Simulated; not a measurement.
Input

```yaml
crystal:
  lattice:
    - [3.4586631561, 0.0, 0.0]
    - [-1.729331578, 2.9952901563, 0.0]
    - [0.0, 0.0, 5.4263738732]
  atoms:
    - { symbol: Lu, position: [0.3333333333, 0.6666666667, 0.25] }
    - { symbol: Lu, position: [0.6666666667, 0.3333333333, 0.75] }
hamiltonian:
  xc: rpbe
  pseudopotentials:
    kind: paw
    paw:
      Lu: "pseudopotentials/Lu.paw"
basis:
  ecutwfc: 420
  fft_grid_basis: typed
kpoints:
  mp_grid: { grid: [17, 17, 9], shift: [0, 0, 0] }
magnetization:
  spin_polarized: false
scf:
  occupations: { method: fermi_dirac, width: 0.1 }
output:
  stress: true
```

Terminal output

```
band count auto-derived: 31 (N_el = 50.0; filled up to band 25; 30 by the electrons, moments and atoms)
Engine: dft, x86_64-unknown-linux-gnu
Pseudopotentials: kind: paw
Pseudopotential: Lu, paw, valence charge 25, recommended cutoff 420 eV (normal) 
Functional definition: RPBE
  parameter kappa = 0.804
  parameter beta = 0.06672455060314922
  exchange = rpbe_x(kappa = kappa, mu = beta*pi^2/3)
  correlation = pbe_c(beta = beta)
Crystal: 2 atoms, lattice volume = 56.216 Å³
Basis set: ecut = 420 eV, 1093 PW (Γ)
Bands: 31, of which v1, the nominal top of the filled ones, is band 25 counted from 1 (24 counted from 0)
Symmetry: 24 space group operations
Space group: P63/mmc (ITA 194), of the structure as read, at distance tolerance 3.8e-5 Å
k-points: 165 of 2601
Non-local potential: Lu, projectors of the file, l = 0: 3, l = 1: 2, l = 2: 2, l = 3: 3
PAW form: soft (Blöchl's): semilocal exchange-correlation on the pseudo side does not see the compensation charge
PAW frozen core: Lu, regenerated for the run's functional, and the local potential with it (the file was generated under x = pbe(κ = 0.804, μ = 0.2195149727645171), c = pbe(β = 0.06672455060314922))
PAW one-centre angular grid: Lu, 590 points (default); XC on 64 Gauss nodes
Initial density: superposition of atomic densities (neutral atoms: chi_scale 0, normalization atom), corrected by the library's trained network
Initial wavefunctions: pseudopotential atomic-orbital guess
Functional: x = rpbe, c = pbe(β = 0.06672455060314922)
SCF iter   1: F=—  HF=-29489.489912 eV  |F-HF|=—  |Δ(HF+E_count)|=         —  Δρ=2.71e-3  dr2=2.88e-3  ethr=1.77e-3  ⟨swp⟩=5.2  Hψ=21956  notcnv=0
SCF iter   2: F=—  HF=-29489.485037 eV  |F-HF|=—  |Δ(HF+E_count)|=   4.88e-3  Δρ=2.10e-3  dr2=2.12e-3  ethr=5.77e-6  ⟨swp⟩=3.4  Hψ=15469  notcnv=0
SCF iter   3: F=—  HF=-29489.482946 eV  |F-HF|=—  |Δ(HF+E_count)|=   2.09e-3  Δρ=1.54e-3  dr2=1.15e-3  ethr=4.24e-6  ⟨swp⟩=3.2  Hψ=12586  notcnv=0
SCF iter   4: F=—  HF=-29489.483068 eV  |F-HF|=—  |Δ(HF+E_count)|=   1.22e-4  Δρ=8.12e-4  dr2=3.14e-4  ethr=2.30e-6  ⟨swp⟩=3.0  Hψ=11515  notcnv=0
SCF iter   5: F=—  HF=-29489.483087 eV  |F-HF|=—  |Δ(HF+E_count)|=   1.89e-5  Δρ=1.68e-4  dr2=8.51e-6  ethr=6.28e-7  ⟨swp⟩=2.0  Hψ=8476  notcnv=0
SCF iter   6: F=—  HF=-29489.483053 eV  |F-HF|=—  |Δ(HF+E_count)|=   3.33e-5  Δρ=6.61e-5  dr2=8.56e-7  ethr=1.70e-8  ⟨swp⟩=3.0  Hψ=12735  notcnv=0
SCF iter   7: F=—  HF=-29489.483030 eV  |F-HF|=—  |Δ(HF+E_count)|=   2.32e-5  Δρ=1.52e-5  dr2=8.70e-8  ethr=2.00e-10  ⟨swp⟩=6.2  Hψ=40010  notcnv=0
SCF iter   8: F=—  HF=-29489.483030 eV  |F-HF|=—  |Δ(HF+E_count)|=   4.94e-7  Δρ=4.06e-6  dr2=5.15e-9  ethr=1.74e-10  ⟨swp⟩=6.9  Hψ=28712  notcnv=0
SCF iter   9: F=-29489.483030 eV  HF=-29489.483030 eV  |F-HF|=9.03e-9  |Δ(HF+E_count)|=   2.17e-8  Δρ=1.14e-6  dr2=3.65e-10  ethr=1.03e-11  ⟨swp⟩=5.8  Hψ=22929  notcnv=0
SCF 1 converged in 9 iterations: F = -29489.483030 eV  dr2 = 3.65e-10
SCF converged after 9 iterations
Free energy (F): -29489.483030 eV
Harris-Foulkes:  -29489.483030 eV  (|F-HF|=9.03e-9)
Internal energy: -29489.378634 eV  (E = F + TS)
E sigma→0 (E₀):  -29489.430832 eV
Entropy (-TS):   -0.104396 eV (-52.198 meV/atom)
Fermi energy:    14.383845 eV
--- Per-component energies (eV) ---
  E_band       = 28.290024
  E_kinetic    = 838.072434
  E_local      = -13291.337678  (includes V_loc(G=0)·N_el)
  E_nonlocal   = 1150.469918
  E_hartree    = 5571.097399
  E_xc         = -437.320765
  E_vxc        = -516.566501  (∫ρ·V_xc dr)
  E_paw        = -14773.089829  (= ΣΔE_a)
  E_vpaw       = 705.455340  (= ΣTr[D̂ρ^β])
  E_aug_tail   = 0.000071  (compensation charges beyond the density's cutoff)
  E_ewald      = -8546.946869
  E_core_change = -0.323314  (= ΣΔE_core)
  E_smearing   = -0.104396  (= −TS)
  E_closure    = -0.000000  (closes the sum)
  Σ components = -29489.483030   (vs F -29489.483030, Δ=0.00e0)
--- Stress (GPa, compression-positive) ---
        4.134213       0.000000      -0.000000
        0.000000       4.134213      -0.000000
       -0.000000      -0.000000       3.892345
  P = ⅓ Tr σ = 4.0536 GPa (40.536 kbar)
```

Cost: the RPBE equation of state behind this (2 atoms in its input) took 27 s of wall time on one thread (processor not recorded). The program was a development build.
